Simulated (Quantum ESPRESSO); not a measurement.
# ScCl3 (Cmmm) in Quantum ESPRESSO: reference runs

How does ScCl3 come out in PBE? The cell is run as given.

All numbers are computed with Quantum ESPRESSO 7.5; they aren't measurements. Logs are shortened: lines on timing, memory, paths and dates and some standing lists are left out, and cuts for length are marked.

## Step 1: The crystal as given

It takes space group Cmmm (No. 65, orthorhombic). Conventional cell: a = 3.807 Å, b = 5.202 Å, c = 10.540 Å, α = 90.00°, β = 90.00°, γ = 90.00°. Sc (site symmetry mmm) is surrounded by 4 Sc at 3.22 Å and 4 Cl at 3.31 Å. Cl (site symmetry mm2) has 8 Cl at 3.19 to 3.65 Å and 2 Sc at 3.31 Å as nearest neighbours. Cl (site symmetry mmm) has 12 Cl at 3.19 to 3.65 Å as nearest neighbours.

The cell was built by a generator and needn't be a form met in nature.

## Step 2: Single point, PBE

Input file pw.in:

```
&CONTROL
  calculation = 'scf'
  prefix = 'pwscf'
  outdir = './tmp'
  pseudo_dir = './pseudo'
  tprnfor = .true.
  tstress = .true.
  disk_io = 'low'
/
&SYSTEM
  ibrav = 0
  nat = 4
  ntyp = 2
  ecutwfc = 60
  ecutrho = 440
  nbnd = 24
  occupations = 'smearing'
  smearing = 'fd'
  degauss = 0.00367493
/
&ELECTRONS
  conv_thr = 8d-10
  electron_maxstep = 120
  mixing_beta = 0.5
/
ATOMIC_SPECIES
Sc    44.9559 Sc_ONCV_PBE-1.0.oncvpsp.upf
Cl    35.4500 cl_pbe_v1.4.uspp.F.UPF
CELL_PARAMETERS angstrom
   1.9034173500   -2.6010563500    0.0000000000
   1.9034173500    2.6010563500    0.0000000000
   0.0000000000    0.0000000000   10.5396510700
ATOMIC_POSITIONS crystal
Sc     0.0000000000    0.0000000000    0.0000000000
Cl     0.5000000000    0.5000000000    0.7427139900
Cl     0.0000000000    0.0000000000    0.5000000000
Cl     0.5000000000    0.5000000000    0.2572860100
K_POINTS automatic
9 9 3 0 0 0
```

Input file pp_density.in:

```
&INPUTPP
  prefix = 'pwscf'
  outdir = './tmp'
  filplot = 'density.dat'
  plot_num = 0
/
&PLOT
  nfile = 1
  filepp(1) = 'density.dat'
  iflag = 3
  output_format = 6
  fileout = 'density.cube'
/
```

Input file pp_potential.in:

```
&INPUTPP
  prefix = 'pwscf'
  outdir = './tmp'
  filplot = 'potential.dat'
  plot_num = 11
/
&PLOT
  nfile = 1
  filepp(1) = 'potential.dat'
  iflag = 3
  output_format = 6
  fileout = 'potential.cube'
/
```

Potentials or basis: SSSP 1.3 efficiency PBE.

Launch:

```console
> OMP_NUM_THREADS=1 pw.x -in pw.in > pw.out
> OMP_NUM_THREADS=1 pp.x -in pp_density.in > pp_density.out
> OMP_NUM_THREADS=1 pp.x -in pp_potential.in > pp_potential.out
```

pw.out:

```text
This program is part of the open-source Quantum ESPRESSO suite
     for quantum simulation of materials; please cite
         "P. Giannozzi et al., J. Phys.:Condens. Matter 21 395502 (2009);
         "P. Giannozzi et al., J. Phys.:Condens. Matter 29 465901 (2017);
         "P. Giannozzi et al., J. Chem. Phys. 152 154105 (2020);
     in publications or presentations arising from this work. More details at

     Message from routine setup:
     using ibrav=0 with symmetry is DISCOURAGED, use correct ibrav instead

     G-vector sticks info
     --------------------
     sticks:   dense  smooth     PW     G-vecs:    dense   smooth      PW
     Sum        1241     673    209               109765    44167    7391

     Using Slab Decomposition

     bravais-lattice index     =            0
     lattice parameter (alat)  =       6.0908  a.u.
     unit-cell volume          =     704.2658 (a.u.)^3
     number of atoms/cell      =            4
     number of atomic types    =            2
     number of electrons       =        32.00
     number of Kohn-Sham states=           24
     kinetic-energy cutoff     =      60.0000  Ry
     charge density cutoff     =     440.0000  Ry
     scf convergence threshold =      8.0E-10
     mixing beta               =       0.5000
     number of iterations used =            8  plain     mixing
     Exchange-correlation=  SLA  PW   PBX  PBC
                           (   1   4   3   4   0   0   0)

     celldm(1)=   6.090811  celldm(2)=   0.000000  celldm(3)=   0.000000
     celldm(4)=   0.000000  celldm(5)=   0.000000  celldm(6)=   0.000000

     crystal axes: (cart. coord. in units of alat)
               a(1) = (   0.590551  -0.807000   0.000000 )
               a(2) = (   0.590551   0.807000   0.000000 )
               a(3) = (   0.000000   0.000000   3.270017 )

     reciprocal axes: (cart. coord. in units 2 pi/alat)
               b(1) = (  0.846666 -0.619579  0.000000 )
               b(2) = (  0.846666  0.619579 -0.000000 )
               b(3) = ( -0.000000  0.000000  0.305809 )

     PseudoPot. # 1 for Sc read from file:
     Sc_ONCV_PBE-1.0.oncvpsp.upf
     Pseudo is Norm-conserving, Zval = 11.0
     Generated using ONCVPSP code by D. R. Hamann
     Using radial grid of 1662 points,  6 beta functions with:
                l(1) =   0
                l(2) =   0
                l(3) =   1
                l(4) =   1
                l(5) =   2
                l(6) =   2

     PseudoPot. # 2 for Cl read from file:
     cl_pbe_v1.4.uspp.F.UPF
     Pseudo is Ultrasoft + core correction, Zval =  7.0
     Generated by new atomic code, or converted to UPF format
     Using radial grid of  909 points,  6 beta functions with:
                l(1) =   0
                l(2) =   0
                l(3) =   1
                l(4) =   1
                l(5) =   2
                l(6) =   2
     Q(r) pseudized with  8 coefficients,  rinner =    1.300   1.300   1.300
                                                       1.300   1.300

     atomic species   valence    mass     pseudopotential
     Sc               11.00    44.95590     Sc( 1.00)
     Cl                7.00    35.45000     Cl( 1.00)

      8 Sym. Ops., with inversion, found

   Cartesian axes

     site n.     atom                  positions (alat units)
         1        Sc     tau(   1) = (   0.0000000   0.0000000   0.0000000  )
         2        Cl     tau(   2) = (   0.5905515   0.0000000   2.4286872  )
         3        Cl     tau(   3) = (   0.0000000   0.0000000   1.6350084  )
         4        Cl     tau(   4) = (   0.5905515   0.0000000   0.8413296  )

     number of k points=    50  Fermi-Dirac smearing, width (Ry)=  0.0037
                       cart. coord. in units 2pi/alat
        k(    1) = (   0.0000000   0.0000000   0.0000000), wk =   0.0082305
        k(    2) = (   0.0000000   0.0000000   0.1019363), wk =   0.0164609
        k(    3) = (   0.0940740   0.0688421   0.0000000), wk =   0.0329218
        k(    4) = (   0.0940740   0.0688421   0.1019363), wk =   0.0658436
        k(    5) = (   0.1881480   0.1376842   0.0000000), wk =   0.0329218
        k(    6) = (   0.1881480   0.1376842   0.1019363), wk =   0.0658436
[... 42 lines left out ...]
        k(   49) = (   0.0000000  -0.5507366   0.0000000), wk =   0.0164609
        k(   50) = (   0.0000000  -0.5507366   0.1019363), wk =   0.0329218

     Dense  grid:   109765 G-vectors     FFT dimensions: (  45,  45, 135)

     Smooth grid:    44167 G-vectors     FFT dimensions: (  32,  32, 100)

     Initial potential from superposition of free atoms

     starting charge      31.9973, renormalised to      32.0000

     negative rho (up, down):  4.584E-02 0.000E+00
     Starting wfcs are   22 randomized atomic wfcs +    2 random wfcs

     Self-consistent Calculation

     iteration #  1     ecut=    60.00 Ry     beta= 0.50
     Davidson diagonalization with overlap
     ethr =  1.00E-02,  avg # of iterations =  4.0

     negative rho (up, down):  4.703E-02 0.000E+00

     total energy              =    -189.91346394 Ry
     estimated scf accuracy    <       2.72545565 Ry

     iteration #  2     ecut=    60.00 Ry     beta= 0.50
     Davidson diagonalization with overlap
     ethr =  8.52E-03,  avg # of iterations =  4.5

     negative rho (up, down):  4.608E-02 0.000E+00

     total energy              =    -187.20171225 Ry
     estimated scf accuracy    <     162.42025843 Ry

     iteration #  3     ecut=    60.00 Ry     beta= 0.50
     Davidson diagonalization with overlap
     ethr =  8.52E-03,  avg # of iterations =  5.5

     negative rho (up, down):  4.601E-02 0.000E+00

     total energy              =    -191.67868433 Ry
     estimated scf accuracy    <       2.91258798 Ry

     iteration #  4     ecut=    60.00 Ry     beta= 0.50
     Davidson diagonalization with overlap
     ethr =  8.52E-03,  avg # of iterations =  1.8
[... 91 lines left out ...]
     negative rho (up, down):  4.556E-02 0.000E+00

     total energy              =    -191.71423275 Ry
     estimated scf accuracy    <       0.00000010 Ry

     iteration # 15     ecut=    60.00 Ry     beta= 0.50
     Davidson diagonalization with overlap
     ethr =  3.13E-10,  avg # of iterations =  1.0

     negative rho (up, down):  4.557E-02 0.000E+00

     total energy              =    -191.71423275 Ry
     estimated scf accuracy    <          5.1E-09 Ry

     iteration # 16     ecut=    60.00 Ry     beta= 0.50
     Davidson diagonalization with overlap
     ethr =  1.59E-11,  avg # of iterations =  2.3

     negative rho (up, down):  4.557E-02 0.000E+00

     End of self-consistent calculation

          k = 0.0000 0.0000 0.0000 (  5561 PWs)   bands (ev):

   -47.3064 -25.8708 -25.7473 -25.6819 -10.9397 -10.6977 -10.0334  -0.5712
     0.0296   2.2037   2.7711   2.7750   2.9396   3.4354   3.5077   3.5342
     3.6451   3.8237   5.2961   5.4981   5.5435   5.6393   8.6184  12.2843

          k = 0.0000 0.0000 0.1019 (  5545 PWs)   bands (ev):

   -47.3064 -25.8708 -25.7473 -25.6819 -10.9307 -10.7117 -10.0280  -0.7640
     0.5028   1.6067   2.7372   3.0007   3.0489   3.4354   3.5084   3.5333
     3.6156   3.8238   5.3069   5.5057   5.6393   5.6830   8.4074  12.3683

          k = 0.0941 0.0688 0.0000 (  5539 PWs)   bands (ev):

   -47.3036 -25.8679 -25.7620 -25.6946 -10.8639 -10.6369  -9.9907  -0.4209
     0.1194   2.2335   2.3412   2.5662   3.0661   3.2362   3.3638   3.3896
     3.5423   3.7315   5.2866   5.4030   5.5776   5.6337   8.8522  12.6617

          k = 0.0941 0.0688 0.1019 (  5536 PWs)   bands (ev):

   -47.3036 -25.8679 -25.7620 -25.6946 -10.8558 -10.6492  -9.9860  -0.6019
     0.5436   1.6447   2.4968   2.5627   3.2133   3.2896   3.3496   3.3835
     3.5726   3.7264   5.2869   5.3657   5.5787   5.7057   8.7457  12.7609

          k = 0.1881 0.1377 0.0000 (  5553 PWs)   bands (ev):

   -47.2965 -25.8604 -25.8171 -25.7082 -10.6567 -10.4760  -9.8857  -0.0714
     0.3610   1.4954   1.7432   2.0522   2.8813   2.9985   3.2521   3.2956
     3.6215   3.7736   5.0806   5.2969   5.5606   5.7357   9.3236  12.1412
[... 165 lines left out ...]
   -47.2756 -25.9210 -25.8395 -25.7928 -10.1123 -10.0225  -9.5476   0.4231
     0.4745   0.6390   1.1107   1.5757   2.1918   2.3689   2.7180   2.9713
     3.6132   3.9271   4.5273   5.1460   5.5260   6.5337   9.8359  10.5844

          k =-0.1881-0.4131 0.1019 (  5510 PWs)   bands (ev):

   -47.2756 -25.9210 -25.8395 -25.7928 -10.1097 -10.0256  -9.5470   0.4178
     0.5404   0.6603   0.9392   1.6490   2.1619   2.4077   2.7784   2.9329
     3.6237   3.9457   4.5223   5.1132   5.5013   6.5277   9.8496  10.6413

          k =-0.0941-0.3442 0.0000 (  5518 PWs)   bands (ev):

   -47.2811 -25.8700 -25.8453 -25.7913 -10.3298 -10.1725  -9.6170   0.4681
     0.7800   1.1118   1.1832   1.7051   2.3077   2.4674   2.9183   3.0845
     3.4427   3.9576   4.6983   5.1675   5.1830   5.7330  10.3500  11.8539

          k =-0.0941-0.3442 0.1019 (  5531 PWs)   bands (ev):

   -47.2811 -25.8700 -25.8453 -25.7913 -10.3248 -10.1795  -9.6149   0.4095
     0.8739   1.0422   1.2017   1.7795   2.3445   2.4823   2.8048   2.9412
     3.5710   3.9946   4.6781   5.1609   5.1809   5.7470  10.3322  11.8276

          k = 0.0000-0.2754 0.0000 (  5534 PWs)   bands (ev):

   -47.2886 -25.8530 -25.7977 -25.7942 -10.5397 -10.3447  -9.7417   0.2036
     0.5231   1.8282   1.8963   2.1291   2.3231   2.5591   3.0811   3.0974
     3.1617   4.3738   4.4264   4.9512   5.2239   5.6745   9.9609  13.0804

          k = 0.0000-0.2754 0.1019 (  5532 PWs)   bands (ev):

   -47.2886 -25.8530 -25.7977 -25.7942 -10.5331 -10.3544  -9.7384   0.0221
     0.8613   1.6545   1.9469   2.0945   2.3797   2.5797   2.7511   3.0697
     3.4149   4.3713   4.4405   4.9336   5.2346   5.7308   9.8783  13.1255

          k = 0.5644 0.0000 0.0000 (  5529 PWs)   bands (ev):

   -47.2723 -25.8807 -25.8678 -25.8358  -9.9286  -9.9185  -9.5341   0.7259
     0.7604   0.7975   0.9997   1.0623   1.4817   1.7800   2.2826   2.9719
     3.9189   4.2512   4.4667   4.9563   5.3082   7.5410   9.3543  10.7188

          k = 0.5644 0.0000 0.1019 (  5519 PWs)   bands (ev):

   -47.2723 -25.8807 -25.8678 -25.8358  -9.9287  -9.9184  -9.5341   0.7519
     0.7533   0.7854   1.0110   1.1228   1.3223   1.7749   2.4505   2.9372
     3.8413   4.2414   4.4794   4.9627   5.3192   7.5757   9.3311  10.6632

          k = 0.6585 0.0688 0.0000 (  5496 PWs)   bands (ev):

   -47.2683 -25.9224 -25.8564 -25.8323  -9.9084  -9.8523  -9.4204   0.3990
     0.5465   0.7733   1.1523   1.3562   1.6529   1.6592   2.3007   2.9935
     3.6453   4.2953   4.5813   4.9693   5.4333   7.9101   8.8991  11.1342

          k = 0.6585 0.0688 0.1019 (  5499 PWs)   bands (ev):

   -47.2683 -25.9224 -25.8564 -25.8323  -9.9062  -9.8548  -9.4201   0.3923
     0.5486   0.8511   1.1326   1.3556   1.4622   1.6719   2.4928   2.9386
     3.6702   4.3100   4.5727   4.9275   5.4160   7.8983   8.9054  11.0517

          k =-0.0941-0.4819 0.0000 (  5496 PWs)   bands (ev):
[... 13 lines left out ...]
   -47.2741 -25.8838 -25.8385 -25.8384 -10.1745 -10.0255  -9.4838   0.7132
     0.8635   0.9456   1.0245   1.6920   1.8758   1.8957   2.7203   3.1406
     3.4431   4.4777   4.4787   5.0121   5.3350   5.6970  10.6897  11.9196

          k =-0.0000-0.4131 0.1019 (  5510 PWs)   bands (ev):

   -47.2741 -25.8838 -25.8385 -25.8384 -10.1694 -10.0326  -9.4818   0.6329
     0.8252   0.9543   1.1499   1.6536   1.9600   1.9930   2.6864   2.8049
     3.6362   4.4697   4.4766   5.0252   5.3338   5.7373  10.6104  12.1196

          k = 0.7526 0.0000 0.0000 (  5482 PWs)   bands (ev):

   -47.2643 -25.9409 -25.8693 -25.8286  -9.8734  -9.7800  -9.3093   0.1504
     0.3977   1.0867   1.2815   1.3146   1.4295   1.6731   2.3564   3.0907
     3.3626   4.1160   4.8985   5.3974   5.4511   7.2157   9.8623  10.6990

          k = 0.7526 0.0000 0.1019 (  5476 PWs)   bands (ev):

   -47.2643 -25.9409 -25.8693 -25.8286  -9.8694  -9.7850  -9.3083   0.1283
     0.4355   1.0851   1.2596   1.2759   1.4613   1.6845   2.4371   2.8618
     3.5270   4.1371   4.8789   5.4003   5.4380   7.1989   9.8391  10.7702

          k = 0.0000-0.5507 0.0000 (  5478 PWs)   bands (ev):

   -47.2646 -25.9414 -25.8647 -25.8290  -9.9124  -9.7978  -9.3028   0.1603
     0.3940   1.0826   1.3761   1.4351   1.4367   1.6433   2.4947   3.1443
     3.2732   4.1241   4.8789   5.3132   6.0078   6.1998  10.4777  10.9099

          k = 0.0000-0.5507 0.1019 (  5491 PWs)   bands (ev):

   -47.2646 -25.9414 -25.8647 -25.8290  -9.9076  -9.8040  -9.3013   0.1395
     0.4285   1.0283   1.2185   1.3942   1.7122   1.7539   2.4575   2.7805
     3.5003   4.1398   4.8936   5.3317   5.9988   6.1996  10.5447  10.7810

     the Fermi energy is     3.3642 ev

!    total energy              =    -191.71423275 Ry
     estimated scf accuracy    <          6.6E-11 Ry
     smearing contrib. (-TS)   =      -0.00420561 Ry
     internal energy E=F+TS    =    -191.71002714 Ry

     The total energy is F=E-TS. E is the sum of the following terms:
     one-electron contribution =     -57.46350340 Ry
     hartree contribution      =      37.63706120 Ry
     xc contribution           =     -39.68182761 Ry
     ewald contribution        =    -132.20175732 Ry

     convergence has been achieved in  16 iterations

     negative rho (up, down):  4.557E-02 0.000E+00

     Forces acting on atoms (cartesian axes, Ry/au):

     atom    1 type  1   force =     0.00000000    0.00000000    0.00000000
     atom    2 type  2   force =     0.00000000    0.00000000    0.09263792
     atom    3 type  2   force =     0.00000000    0.00000000    0.00000000
     atom    4 type  2   force =     0.00000000    0.00000000   -0.09263792

     Total force =     0.131010     Total SCF correction =     0.000011

     Computing stress (Cartesian axis) and pressure

     negative rho (up, down):  4.557E-02 0.000E+00
          total   stress  (Ry/bohr**3)                   (kbar)     P=      -59.93
  -0.00021407   0.00000000   0.00000000          -31.49        0.00        0.00
  -0.00000000   0.00011659   0.00000000           -0.00       17.15        0.00
   0.00000000   0.00000000  -0.00112472            0.00        0.00     -165.45

=------------------------------------------------------------------------------=
   JOB DONE.
=------------------------------------------------------------------------------=
```

It took 3.2 min on 1 thread of Intel Xeon Platinum 8175M at 2.50GHz (Skylake/Cascade Lake), shared host; peak memory 0.52 GiB.

What came out:

```yaml
Free_energy: -2608.4050 eV
Pressure: -6.0 GPa
Largest_force: 2.382 eV/Å
Band_gap_on_the_k_mesh: none (metal or under the smearing width)
```

Forces in eV/Å, atoms in the order of the input:
```
Sc   0.000  0.000  0.000
Cl   0.000  0.000  2.382
Cl   0.000  0.000  0.000
Cl   0.000  0.000 -2.382
```

Stress tensor (GPa, compression positive):
```
 -3.15   0.00   0.00
  0.00   1.72   0.00
  0.00   0.00 -16.55
```

Levels at points of the mesh, in eV from the Fermi level:
```tsv
k point	band 13	band 14	band 15	band 16	band 17	band 18	band 19	band 20
(0.00, 0.00, 0.00)	-0.42	0.07	0.14	0.17	0.28	0.46	1.93	2.13
```

Caveat: forces of over 1 eV/Å show positions far from the minimum, so gaps and moduli don't describe the material at rest.
